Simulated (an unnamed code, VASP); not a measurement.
# InP (InP(110)) in two plane-wave programs, part 2 of 3

One calculation is typed for both programs; each brings its own data sets and cutoff. How far apart do they land? The structure shown is the end of the VASP relaxation below.

VASP 6.6.1 and the unnamed code.

So far: The starting structure; VASP: relaxation, PBE.

### 3. The unnamed code: single point, PBE

Level of this step: the unnamed code beside VASP: Kohn-Sham DFT, plane waves, PBE (unnamed code).

The unnamed code runs on its default PAW (the set named soft_2) files.

The same cell, functional, mesh and smearing now go to the unnamed code, which takes its cutoff from its data sets.

File input.yaml:

```yaml
crystal:
  lattice:
    - [4.24178344, 0.0, 0.0]
    - [0.0, 5.99878767, 0.0]
    - [0.0, 0.0, 32.96713378]
  atoms:
    - { symbol: In, position: [0.0, 0.05819523, 0.25596759] }
    - { symbol: In, position: [0.5, 0.48710266, 0.30365434] }
    - { symbol: In, position: [0.0, 0.99032406, 0.37212083] }
    - { symbol: In, position: [0.5, 0.48784383, 0.43509038] }
    - { symbol: In, position: [0.0, 0.99065661, 0.5] }
    - { symbol: In, position: [0.5, 0.48784383, 0.56490962] }
    - { symbol: In, position: [0.0, 0.99032406, 0.62787917] }
    - { symbol: In, position: [0.5, 0.48710266, 0.69634566] }
    - { symbol: In, position: [0.0, 0.05819523, 0.74403241] }
    - { symbol: P, position: [0.0, 0.73753672, 0.30741485] }
    - { symbol: P, position: [0.5, 0.26755811, 0.23535488] }
    - { symbol: P, position: [0.0, 0.7385592, 0.43592404] }
    - { symbol: P, position: [0.5, 0.24241369, 0.37003651] }
    - { symbol: P, position: [0.0, 0.7385592, 0.56407596] }
    - { symbol: P, position: [0.5, 0.24027638, 0.5] }
    - { symbol: P, position: [0.0, 0.73753672, 0.69258515] }
    - { symbol: P, position: [0.5, 0.24241369, 0.62996349] }
    - { symbol: P, position: [0.5, 0.26755811, 0.76464512] }
hamiltonian:
  xc: pbe
  pseudopotentials: { kind: paw }
kpoints:
  mp_grid: { grid: [6, 4, 1] }
scf:
  occupations: { method: gaussian, width: 0.03 }
  n_extra_bands: 8
efield:
  axis: 3
  dipole_correction: true
  ramp_width: 0.04
output:
  forces: true
  eigenvalues: true
```

Started as:

```bash
dft run input.yaml --threads 8 --pin off --max-ram 18432MiB --backend cpu --events-out ev --progress --plain --runs-dir out
```

Numbers of over 12 decimals in the logs are rounded to 6 here.

The program printed:

```text
scf.n_extra_bands = 8 over 81 filled bands (N_el = 162.0): the run solves 89 bands
Engine: dft, aarch64-unknown-linux-gnu
Pseudopotentials: kind: paw
Pseudopotential: In, paw, valence charge 13, recommended cutoff 420 eV (normal), In.paw
Pseudopotential: P, paw, valence charge 5, recommended cutoff 420 eV (normal), P.paw
Functional definition: PBE
  parameter kappa = 0.804
  parameter beta = 0.066725
  exchange = pbe_x(kappa = kappa, mu = beta*pi^2/3)
  correlation = pbe_c(beta = beta)
Crystal: 18 atoms, lattice volume = 838.867 Å³
Basis set: ecut = 420 eV, 16365 PW (Γ), exchange–correlation on 60×90×450 points (8 copies of the dense FFT grid, shifted against one another)
Bands: 89, of which v1, the nominal top of the filled ones, is band 81 counted from 1 (80 counted from 0)
Symmetry: 2 space group operations
k-points: 12 of 24 (time reversal used)
Non-local potential: In, projectors of the file, l = 0: 2, l = 1: 2, l = 2: 2, l = 3: 2
Non-local potential: P, projectors of the file, l = 0: 2, l = 1: 2, l = 2: 2
PAW form: soft (Blöchl's): semilocal exchange-correlation on the pseudo side does not see the compensation charge
PAW one-centre angular grid: In, 590 points (default); XC on 64 Gauss nodes
PAW one-centre angular grid: P, 110 points (default); XC on 64 Gauss nodes
Initial density: superposition of atomic densities (neutral atoms: chi_scale 0, normalization atom), corrected by the library's trained network
Initial wavefunctions: pseudopotential atomic-orbital guess
Functional: x = pbe(κ = 0.804, μ = 0.219515), c = pbe(β = 0.066725)
SCF iter   1: F=—  HF=-57184.170181 eV  |F-HF|=—  |Δ(HF+E_count)|=         —  Δρ=1.62e-3  dr2=7.69e-2  ethr=1.77e-3  p=0.000 e·Å  D=4.70e-14 V/Å  ΔV_dip=-0.00 eV  dr2_dipole=8.52e-8  V_vac-E_F(+/−)=4.80/4.80 eV  ⟨swp⟩=8.5  Hψ=5216  notcnv=0
efield: sawtooth ramp at fractional position 0.9800 (placed from the atoms, in the widest stretch of the axis that holds none; the zero of the levels goes with the place), width 0.0400; the density the first Hamiltonian is built on has a dipole p = 0.000 e·Å; the dipole correction subtracts the counter field D = 4.70e-14 V/Å, which shifts the + side's vacuum level by -0.00 eV against the − side's; the planar-averaged density in the ramp window peaks in size at 1.0e-5 e/Å³
preconditioner: auto → Resta (q_TF=auto, 2.074 Å⁻¹)  ε∞=2.8  [insulator: Δε(μ)=0.716 eV  Ē_g=12.013 eV  σ=0.030 eV  W_gap=1.00  n_scr=132 (ndim 8)  ℏωp=16.3 eV  f_vac=0.405  D(μ)=0.00/eV (n_scr^D=0)  ε∞_Penn≈2.8  vacuum switching on, ρ_ref=1.0e-2 e/Å³]
SCF iter   2: F=—  HF=-57184.165101 eV  |F-HF|=—  |Δ(HF+E_count)|=   5.08e-3  Δρ=8.78e-4  dr2=4.88e-2  ethr=4.74e-5  p=0.000 e·Å  D=3.71e-5 V/Å  ΔV_dip=-0.00 eV  dr2_dipole=3.81e-7  V_vac-E_F(+/−)=4.94/4.94 eV  ⟨swp⟩=3.6  Hψ=2423  notcnv=0  defer=26
SCF iter   3: F=—  HF=-57184.161268 eV  |F-HF|=—  |Δ(HF+E_count)|=   3.83e-3  Δρ=5.04e-4  dr2=5.61e-3  ethr=3.01e-5  p=-0.000 e·Å  D=-1.31e-5 V/Å  ΔV_dip=0.00 eV  dr2_dipole=6.49e-8  V_vac-E_F(+/−)=4.81/4.81 eV  ⟨swp⟩=2.8  Hψ=1340  notcnv=0  defer=26
SCF iter   4: F=—  HF=-57184.161931 eV  |F-HF|=—  |Δ(HF+E_count)|=   6.63e-4  Δρ=2.11e-4  dr2=9.32e-4  ethr=3.46e-6  p=0.000 e·Å  D=1.69e-5 V/Å  ΔV_dip=-0.00 eV  dr2_dipole=1.07e-7  V_vac-E_F(+/−)=4.80/4.80 eV  ⟨swp⟩=2.2  Hψ=1277  notcnv=0  defer=26
SCF iter   5: F=—  HF=-57184.162189 eV  |F-HF|=—  |Δ(HF+E_count)|=   2.58e-4  Δρ=8.50e-5  dr2=1.88e-4  ethr=5.75e-7  p=-0.000 e·Å  D=-3.20e-5 V/Å  ΔV_dip=0.00 eV  dr2_dipole=3.64e-7  V_vac-E_F(+/−)=4.80/4.79 eV  ⟨swp⟩=2.1  Hψ=1439  notcnv=0  defer=26
SCF iter   6: F=—  HF=-57184.162253 eV  |F-HF|=—  |Δ(HF+E_count)|=   6.39e-5  Δρ=2.97e-5  dr2=1.19e-5  ethr=1.16e-7  p=0.000 e·Å  D=4.70e-5 V/Å  ΔV_dip=-0.00 eV  dr2_dipole=7.79e-7  V_vac-E_F(+/−)=4.79/4.79 eV  ⟨swp⟩=2.2  Hψ=1455  notcnv=0  defer=26
SCF iter   7: F=—  HF=-57184.162053 eV  |F-HF|=—  |Δ(HF+E_count)|=   2.00e-4  Δρ=1.14e-5  dr2=6.91e-6  ethr=7.32e-9  p=-0.001 e·Å  D=-1.39e-4 V/Å  ΔV_dip=0.00 eV  dr2_dipole=6.38e-6  V_vac-E_F(+/−)=4.80/4.79 eV  ⟨swp⟩=2.8  Hψ=2062  notcnv=0  defer=26
SCF iter   8: F=—  HF=-57184.162053 eV  |F-HF|=—  |Δ(HF+E_count)|=   8.00e-7  Δρ=6.21e-6  dr2=1.91e-6  ethr=4.27e-9  p=0.000 e·Å  D=7.21e-5 V/Å  ΔV_dip=-0.00 eV  dr2_dipole=1.67e-6  V_vac-E_F(+/−)=4.79/4.79 eV  ⟨swp⟩=2.0  Hψ=1273  notcnv=0  defer=26
SCF iter   9: F=—  HF=-57184.162054 eV  |F-HF|=—  |Δ(HF+E_count)|=   2.41e-7  Δρ=2.63e-6  dr2=1.73e-7  ethr=1.18e-9  p=0.000 e·Å  D=1.81e-5 V/Å  ΔV_dip=-0.00 eV  dr2_dipole=1.04e-7  V_vac-E_F(+/−)=4.79/4.79 eV  ⟨swp⟩=2.0  Hψ=1291  notcnv=0  defer=26
SCF iter  10: F=-57184.162054 eV  HF=-57184.162054 eV  |F-HF|=8.73e-11  |Δ(HF+E_count)|=   1.04e-7  Δρ=7.95e-7  dr2=1.22e-8  ethr=6.17e-11  p=0.000 e·Å  D=4.44e-6 V/Å  ΔV_dip=-0.00 eV  dr2_dipole=6.05e-9  V_vac-E_F(+/−)=4.79/4.79 eV  ⟨swp⟩=12.8  Hψ=5419  notcnv=0
SCF 1 converged in 10 iterations: F = -57184.162054 eV  dr2 = 1.22e-8
  greatest PAW one-centre occupation: 0.982 electrons in one spin orbital (limit 2), on the In atom at site 0 (counted from 0), in its partial waves of l = 2
SCF converged after 10 iterations
Free energy (F): -57184.162054 eV
Harris-Foulkes:  -57184.162054 eV  (|F-HF|=8.73e-11)
Internal energy: -57184.162054 eV  (E = F + TS)
E sigma→0 (E₀):  -57184.162054 eV
Fermi energy:    1.762785 eV
Dipole field:    D = -0.000047 V/Å  (p = -0.000216 e·Å, saw-weighted, corrected)
Work function:   Φ+ = 4.7939 eV   Φ− = 4.7923 eV
Levels:          The Fermi level and band energies are counted from a zero that moves with the ramp; work functions are not
--- Per-component energies (eV) ---
  E_band       = -1347.127688
  E_kinetic    = 2798.827514
  E_local      = -107646.992684  (includes V_loc(G=0)·N_el)
  E_nonlocal   = 3610.259563
  E_hartree    = 52060.651522
  E_xc         = -2479.517305
  E_vxc        = -1425.129445  (∫ρ·V_xc dr)
  E_paw        = -42523.004107  (= ΣΔE_a)
  E_vpaw       = -2805.398477  (= ΣTr[D̂ρ^β])
  E_aug_tail   = 0.000256  (compensation charges beyond the density's cutoff)
  E_efield     = 0.000000  (sawtooth field / dipole correction)
  E_vefield    = 0.000000  (∫n·V_field dr)
  E_ewald      = 36995.613187
  E_smearing   = -0.000000  (= −TS)
  E_closure    = -0.000000  (closes the sum)
  Σ components = -57184.162054   (vs F -57184.162054, Δ=0.00e0)
--- Forces (eV/Å), atoms counted from 1 ---
  atom   1  In     0.00000000     0.02764875     0.03080401
  atom   2  In    -0.00000000     0.01679686     0.01306998
  atom   3  In    -0.00000000    -0.00147415     0.00994441
  atom   4  In     0.00000000     0.01084034    -0.01134447
  atom   5  In     0.00000000    -0.02650331    -0.00001632
  atom   6  In     0.00000000     0.01084364     0.01130909
  atom   7  In    -0.00000000    -0.00147102    -0.00998323
  atom   8  In    -0.00000000     0.01679438    -0.01310474
  atom   9  In     0.00000000     0.02762917    -0.03081461
  atom  10  P     -0.00000000     0.00940166     0.00035567
  atom  11  P      0.00000000    -0.05218782     0.13472046
  atom  12  P      0.00000000     0.00432144    -0.00423976
  atom  13  P      0.00000000    -0.00479640     0.03240583
  atom  14  P      0.00000000     0.00432038     0.00427558
  atom  15  P      0.00000000     0.00542256     0.00001781
  atom  16  P     -0.00000000     0.00940486    -0.00030913
  atom  17  P     -0.00000000    -0.00479724    -0.03235725
  atom  18  P     -0.00000000    -0.05219531    -0.13470541
  max |Σ_I F_I| component: 2.79e-5 eV/Å
--- Band table (eV; the first three rows and the last of 12) ---
  k-point 0: bands = [... 77 lower, 1.2063, 1.2315, 1.3015, 1.3810, 2.1446, 2.7703, 3.2355, 3.3202, ... 4 higher]
  k-point 1: bands = [... 77 lower, 0.9529, 0.9565, 1.0378, 1.0483, 2.9869, 3.0064, 3.1591, 3.1601, ... 4 higher]
  k-point 2: bands = [... 77 lower, 0.5528, 0.5817, 0.7432, 0.7539, 2.7833, 2.8586, 3.0513, 3.1490, ... 4 higher]
  k-point 11: bands = [... 77 lower, 0.3633, 0.4594, 0.7149, 0.8011, 2.6597, 3.0709, 3.1236, 3.9365, ... 4 higher]
```

Elapsed: 34 s, on 8 threads of Arm Neoverse N1, shared host; peak memory 3 GiB; 4.4 min of CPU time.

### 4. Side by side

Known differences besides the potentials themselves: the data sets hold 162 valence electrons in the unnamed code (default PAW (the set named soft_2) files) and 72 in VASP; the cutoff is 420 eV in the unnamed code and 320 eV in VASP (PREC = Normal, projectors in real space); VASP leaves aspherical gradient terms in its spheres out (LASPH is not set), the unnamed code keeps them. Total energies have different zeros and are not compared.

Compared:

```
              quantity  unnamed  VASP  difference
gap on the k mesh (eV)   0.764  0.799      -0.035
```

At this near-relaxed geometry the largest component of a force difference is 160 meV/Å. A gap on the mesh is an upper bound, since the band edges may lie between its points. VASP's last cycles still show a density residual of 3e-03, so its state may not be settled.

### 5. Further runs

Further runs change the set-up of one program: the unnamed code's method, potentials or start, or VASP's data sets, cutoff or form of LDA. The table gives the unnamed code less VASP for each quantity, since a change that brings one quantity closer may part another.

```
                                       run  r.m.s. force difference (meV/Å)  gap on the k mesh (eV)
                                  as above                               35                  -0.035
  unnamed's larger PAW set (cutoff 620 eV)                               35                  -0.035
norm-conserving potentials (cutoff 952 eV)                               33                  -0.040
```

Wall times of the further runs, in the table's order: the unnamed code 1.8 min and the unnamed code 2.3 min, on 8 threads of Arm Neoverse N1, shared host.

### 6. VASP: band structure, PBE

The same path points are solved in both programs, so levels can be compared one by one.

File INCAR:

```
SYSTEM = InP
PREC = Normal
ENCUT = 320
EDIFF = 1E-06
NELM = 120
ISMEAR = 0
SIGMA = 0.03
LREAL = Auto
ALGO = Fast
GGA = PE
NBANDS = 54
LORBIT = 11
LWAVE = .FALSE.
LCHARG = .TRUE.
KPAR = 2
IDIPOL = 3
LDIPOL = .TRUE.
DIPOL = 0.5 0.5 0.5
LVHAR = .TRUE.
LVACPOTAV = .TRUE.
NEDOS = 1500
```

File POSCAR:

```
InP
1.0
    4.2417834439      0.0000000000      0.0000000000
    0.0000000000      5.9987876750      0.0000000000
    0.0000000000      0.0000000000     32.9671337756
In P
9 9
Direct
    0.0000000000      0.0581952317      0.2559675902
    0.5000000000      0.4871026643      0.3036543447
    0.0000000000      0.9903240628      0.3721208259
    0.5000000000      0.4878438298      0.4350903789
    0.0000000000      0.9906566124      0.5000000000
    0.5000000000      0.4878438298      0.5649096211
    0.0000000000      0.9903240628      0.6278791741
    0.5000000000      0.4871026643      0.6963456553
    0.0000000000      0.0581952317      0.7440324098
    0.0000000000      0.7375367198      0.3074148473
    0.5000000000      0.2675581080      0.2353548805
    0.0000000000      0.7385592013      0.4359240415
    0.5000000000      0.2424136875      0.3700365093
    0.0000000000      0.7385592013      0.5640759585
    0.5000000000      0.2402763771      0.5000000000
    0.0000000000      0.7375367198      0.6925851527
    0.5000000000      0.2424136875      0.6299634907
    0.5000000000      0.2675581080      0.7646451195
```

File KPOINTS:

```
Automatic mesh
0
Gamma
6 4 1
0 0 0
```

File KPOINTS_OPT:

```
Line mode
14
Line-mode
Reciprocal
  0.00000000   0.00000000   0.00000000 GAMMA
  0.50000000   0.00000000   0.00000000 X

  0.50000000   0.00000000   0.00000000 X
  0.50000000   0.50000000   0.00000000 S

  0.50000000   0.50000000   0.00000000 S
  0.00000000   0.50000000   0.00000000 Y

  0.00000000   0.50000000   0.00000000 Y
  0.00000000   0.00000000   0.00000000 GAMMA

  0.00000000   0.00000000   0.00000000 GAMMA
  0.50000000   0.50000000   0.00000000 S
```

The projector-augmented-wave data sets are In and P (PBE family, release 64).

Started as:

```bash
mpirun -np 4 vasp_std
```

The program printed:

```text
[banner, memory and clock lines left out]
running    4 mpi-ranks, on    1 nodes
[...]
LDA part: xc-table for (Slater+PW92), standard interpolation
 POSCAR, INCAR and KPOINTS ok, starting setup
[...]
entering main loop
       N       E                     dE             d eps       ncg     rms          rms(c)
DAV:   1     0.305112053078E+03    0.30511E+03   -0.17830E+04  1296   0.673E+02
DAV:   2    -0.368795518619E+02   -0.34199E+03   -0.33064E+03  1728   0.147E+02
DAV:   3    -0.755876249538E+02   -0.38708E+02   -0.38258E+02  1578   0.511E+01
DAV:   4    -0.773013719338E+02   -0.17137E+01   -0.17068E+01  1768   0.125E+01
[...]
RMM:  26    -0.732720722678E+02   -0.46881E-05   -0.45393E-07   983   0.141E-03    0.471E-04
RMM:  27    -0.732720751868E+02   -0.29190E-05   -0.58280E-08   568   0.686E-04    0.812E-04
RMM:  28    -0.732720761314E+02   -0.94466E-06   -0.47314E-08   516   0.709E-04
|                                                                             |
[...]
|     workfunction values.                                                    |
|                                                                             |

   1 F= -.73272076E+02 E0= -.73272076E+02  d E =-.811957E-12
 Start KPOINTS_OPT (optional k-point list driver)
k-point batch [1-12\70]
       N       E                     dE             ncg
DAV:   1     0.450682421782E+03   -0.60810E+04     1296
DAV:   2    -0.348975957308E+04   -0.39404E+04     1728
DAV:   3    -0.393969061909E+04   -0.44993E+03     1554
DAV:   4    -0.395939487950E+04   -0.19704E+02     1816
[...]
DAV:   8    -0.396003017929E+04   -0.76586E-04     1808
DAV:   9    -0.396003018202E+04   -0.27322E-05     1312
DAV:  10    -0.396003018220E+04   -0.17945E-06     1064
[...]
k-point batch [61-70\70]
       N       E                     dE             ncg
DAV:   1     0.464732897542E+03   -0.11192E+05     1080
DAV:   2    -0.273952683104E+04   -0.32043E+04     1450
DAV:   3    -0.308555603098E+04   -0.34603E+03     1312
DAV:   4    -0.310009886472E+04   -0.14543E+02     1512
[...]
DAV:   8    -0.310060426040E+04   -0.60879E-04     1512
DAV:   9    -0.310060426264E+04   -0.22334E-05     1144
DAV:  10    -0.310060426277E+04   -0.13398E-06     1024
```

OUTCAR, selected parts (step 6):

```text
  Total       -1.7833668     -0.8468064     -0.3895304      0.0000000      0.0000000      0.0000000
  in kB       -3.4061054     -1.6173409     -0.7439756      0.0000000      0.0000000      0.0000000
  external PRESSURE =      -1.9224740 kB  Pullay stress =       0.0000000 kB

 POSITION                                       TOTAL-FORCE (eV/Angst)
 -----------------------------------------------------------------------------------
      0.00000      0.34910      8.43852        -0.000000      0.007814      0.007356
      2.12089      2.92203     10.01061        -0.000000     -0.010358      0.006732
      0.00000      5.94074     12.26776        -0.000000     -0.006541      0.000282
      2.12089      2.92647     14.34368        -0.000000      0.013362     -0.015092
      0.00000      5.94274     16.48357        -0.000000     -0.019558      0.000000
      2.12089      2.92647     18.62345        -0.000000      0.013362      0.015092
      0.00000      5.94074     20.69938        -0.000000     -0.006541     -0.000282
      2.12089      2.92203     22.95652        -0.000000     -0.010358     -0.006732
      0.00000      0.34910     24.52862        -0.000000      0.007814     -0.007356
      0.00000      4.42433     10.13459        -0.000000     -0.008844      0.007140
      2.12089      1.60502      7.75898        -0.000000      0.013322     -0.023020
      0.00000      4.43046     14.37117        -0.000000      0.002555     -0.000844
      2.12089      1.45419     12.19904         0.000000     -0.006949      0.000722
      0.00000      4.43046     18.59597        -0.000000      0.002555      0.000844
[...]
-----------------------------------------------------------------------------------
    total drift:                                0.000000      0.004786     -0.000002

  FREE ENERGIE OF THE ION-ELECTRON SYSTEM (eV)
  ---------------------------------------------------
  free  energy   TOTEN  =       -73.2720761314 eV

  energy  without entropy=      -73.2720761314  energy(sigma->0) =      -73.27207613

[... 2 parts as in an earlier step ...]

[... 1 further part left out ...]
[key lines of the parts left out:]
E-fermi :  -0.1803
```

(Continued in part 3 of 3.)

[Lines on the potential files, build, host, timing and source positions are cut from VASP's logs without a mark.]

[Logs are printed without paths, hosts, clocks, repeated set-up lines and the standing remarks that a program may print on its own settings, such as how far it seeks lower states.]

[Hosts, paths, dates, database ids (printed as entryN), source tags and the programs' standing remarks are cut or masked in the printed files.]
